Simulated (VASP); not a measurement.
Wanted: the native input for a VASP 6.6.1 run.

| Property | Result |
| --- | --- |
| Task | single point |
| Functional | LDA |
| Potentials or basis | VASP PAW LDA potentials, release 64 (Ce, O) |
| Cutoff | 520 eV |
| k mesh | 7 × 7 × 7 |
| Occupations | gaussian, width 0.05 eV |
| Spin | collinear spin, random start |
| Starting moments | [-0.48, 0.0] μB |
| Hubbard terms | Ce f U = 2 eV |
| Further INCAR settings | ALGO = Fast; EDIFF = 1e-06 |

The structure of CeO lies in POSCAR:

```
CeO
1.0
    2.8880971600      0.0000000000      0.0000000000
    0.0000000000      2.8880971600      0.0000000000
    0.0000000000      0.0000000000      2.8880971600
Ce O
1 1
Direct
    0.0000000000      0.0000000000      0.0000000000
    0.5000000000      0.5000000000      0.5000000000
```

The cell comes from a database or a generator and needn't be the stable form of this composition.

These files were run (other wordings do the same):

INCAR

```
PREC = Accurate
ENCUT = 520
EDIFF = 1E-6
ISMEAR = 0
SIGMA = 0.05
LREAL = F
LASPH = T
NELM = 120
ALGO = Fast
ISIF = 2
LWAVE = F
LCHARG = F
ISPIN = 2
MAGMOM = -0.48 0
LORBIT = 11
LMAXMIX = 6
LDAU = T
LDAUTYPE = 2
LDAUL = 3 -1
LDAUU = 2 0
LDAUJ = 0 0
LDAUPRINT = 1
GGA = CA
```

KPOINTS

```
Automatic mesh
0
Gamma
  7 7 7
```

Potentials or basis: VASP PAW LDA potentials, release 64 (Ce, O).

The run is started by

```console
$ cat potpaw_LDA.64/Ce/POTCAR potpaw_LDA.64/O/POTCAR > POTCAR
$ mpirun -np 1 vasp_std > vasp.out
```

Results of the run:

* Pressure: 30.4 GPa
* Band gap on the k mesh: none (metal or under the smearing width)
* Net moment: 0.00 μB per cell
* Valence electrons inside the program's atomic spheres: Ce 10.32; O 5.01

Caveat: the magnetic or orbital state may not be the lowest; the pressure on the cell as given is tens of GPa; spin-orbit coupling is left out, which moves the levels of the heavy elements.

It took 28 s on 1 thread of AMD EPYC 9R45 96-Core Processor (Zen 5), with other jobs on the host, peak memory 0.12 GiB.
